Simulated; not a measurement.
# Polymorphs of ZnCd4S

These are results of DFT PBE, scalar-relativistic, plane waves, PAW, not measurements. All cells share a 420 eV cutoff and Γ-centred k meshes spaced at most about 0.3 Å⁻¹ (about 0.25 or finer for metals, 2π included). No spin polarisation.

Energies over the elements count from the elements' standard structures at the same level, with no fitted energy shifts.

Temperature and zero-point effects are left out. The comparison covers the computed candidates alone. For metals, differences of a few meV/atom aren't resolved. The reference form of S is held partly by dispersion forces, which this level lacks.

Invented guesses were relaxed alike, and ends that match in structure were merged. ΔE counts from the first row. Coordination counts Cd or Zn atoms around S (for each partner element, those within 1.25 times its shortest distance or 1.15 times the sum of covalent radii, where it is the nearest in units of that sum or under 1.3; the shortest distance is added where it exceeds 1.18 times the sum of covalent radii). The ends were matched against large subsets of the Crystallography Open Database and the Materials Project, so a missing match doesn't prove that a structure is unreported.

```csv
#,reached from,type and space group,atoms,Å³/atom,coordination,ΔE (meV/atom),gap on mesh (eV),in databases
1,GdYH4 type (P4/mmm),P4/mmm (No. 123),6,23.7,S 8 from 2.9 Å,0,0.00,no match
2,TbNdCo4 type (F-43m),F-43m (No. 216),6,23.0,S 12 from 3.4 Å,299,0.00,no match
3,SmBeCu4 type (P-6m2),P-6m2 (No. 187),6,23.6,S 15 from 3.4 Å,307,0.00,no match
```

The lowest: Space group P4/mmm (No. 123), tetragonal, a = 4.451 Å, c = 7.173 Å. Zn has 8 Cd at 2.78 Å; Cd has 2 Zn at 2.78 Å, 2 S at 2.94 Å and 5 Cd at 3.15–3.33 Å; around S lie 8 Cd at 2.94 Å. Its energy over the elements is −0.03 eV/atom. The formation energy is too near zero to say whether this cell lies below the elements. An observed structure of this formula, if there is one, may be missing.

```xyz
6
Lattice="4.4513 0.0000 0.0000 0.0000 4.4513 0.0000 0.0000 0.0000 7.1733" Properties=species:S:1:pos:R:3 pbc="T T T"
Zn    0.0000    0.0000    0.0000
Cd    2.2256    0.0000    5.5100
Cd    0.0000    2.2256    1.6634
Cd    2.2256    0.0000    1.6634
Cd    0.0000    2.2256    5.5100
S     2.2256    2.2256    3.5867
```

The second: Space group F-43m (No. 216), cubic, a = 8.199 Å. Around Zn lie 12 Cd at 3.40 Å and 4 S at 3.55 Å; Cd is surrounded by 6 Cd at 2.90 Å, 3 Zn at 3.40 Å and 3 S at 3.40 Å; S has 12 Cd at 3.40 Å and 4 Zn at 3.55 Å. Counting Cd or Zn atoms around S, the first has S 8 from 2.9 Å and the second has S 12 from 3.4 Å. Cells relaxed within their symmetry can be saddle points. Some candidate types were left out of the draw beforehand, so a known form may be missing.
